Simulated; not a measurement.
The calculation used DFT PBE, scalar-relativistic, plane waves, PAW. All cells share a 420 eV cutoff and Γ-centred k meshes spaced about 0.3 Å⁻¹ or finer (0.25 for metals, 2π included). No spin polarisation.

These are static total energies at zero pressure.

Two relaxed structures of Ca2GeN2:

A.

```
CELL_PARAMETERS angstrom
-1.77944 1.77944 6.25146
1.77944 -1.77944 6.25146
1.77944 1.77944 -6.25146
ATOMIC_POSITIONS crystal
Ca 0.65667 0.65667 0.00000
Ca 0.34333 0.34333 0.00000
Ge 0.00000 0.00000 0.00000
N 0.85062 0.85062 0.00000
N 0.14938 0.14938 0.00000
```

B.

```
CELL_PARAMETERS angstrom
-2.05147 2.45479 5.12020
2.05147 -2.45479 5.12020
2.05147 2.45479 -5.12020
ATOMIC_POSITIONS crystal
Ca 0.69485 0.19485 0.50000
Ca 0.30515 0.80515 0.50000
Ge 0.00000 0.00000 0.00000
N 0.82119 0.82119 0.00000
N 0.17881 0.17881 0.00000
```

Task: Which is lower in energy, and by how much?

Result: A is lower, by 212 meV/atom. A has space group I4/mmm (No. 139), 15.8 Å³/atom and no gap on its mesh; B has space group Immm (No. 71), 20.6 Å³/atom and no gap. Counting N atoms around Ca and Ge (those within 1.25 times the shortest such distance or 1.15 times the sum of covalent radii, 1.27 where that leaves under three), A has Ca 5, Ge 2 and B has Ca 4, Ge 2. The denser one is the lower, and pressure would at first widen the difference. In A, around Ca lie 5 N at 2.42–2.52 Å and 4 Ge at 3.19 Å; Ge is surrounded by 2 N at 1.87 Å and 8 Ca at 3.19 Å; N is surrounded by 1 Ge at 1.87 Å and 5 Ca at 2.42–2.52 Å. In B, Ca is surrounded by 4 N at 2.43–2.46 Å and 2 Ge at 3.16 Å; Ge has 2 N at 1.83 Å and 4 Ca at 3.16 Å; N has 1 Ge at 1.83 Å and 4 Ca at 2.43–2.46 Å. Both come from trial cells of a structure search, whose lowest cell (Fmm2, 16.4 Å³/atom) lies 38 meV/atom below the lower of the two. The part of the Crystallography Open Database at hand lists Ca2GeN2 in space group No. 135, which no cell shown has.

The zero gap of I4/mmm may come from the functional, which often closes small gaps, or the cell may be a true semimetal. Cells relaxed within their symmetry can be saddle points. Some types were kept out of the candidates beforehand, so the set may lack a known form.

Timing: 3 of the runs behind this (PBE cell relaxation; inputs of 5 atoms) took 2.3 to 3 min of wall time each, on one thread of Arm Neoverse V2. Launch command: `dft run input.yaml --threads 1 --pin off --max-ram 2560MiB --backend cpu --events-out ev --progress --plain --runs-dir out`. The hosts were shared, and the program was a development build.
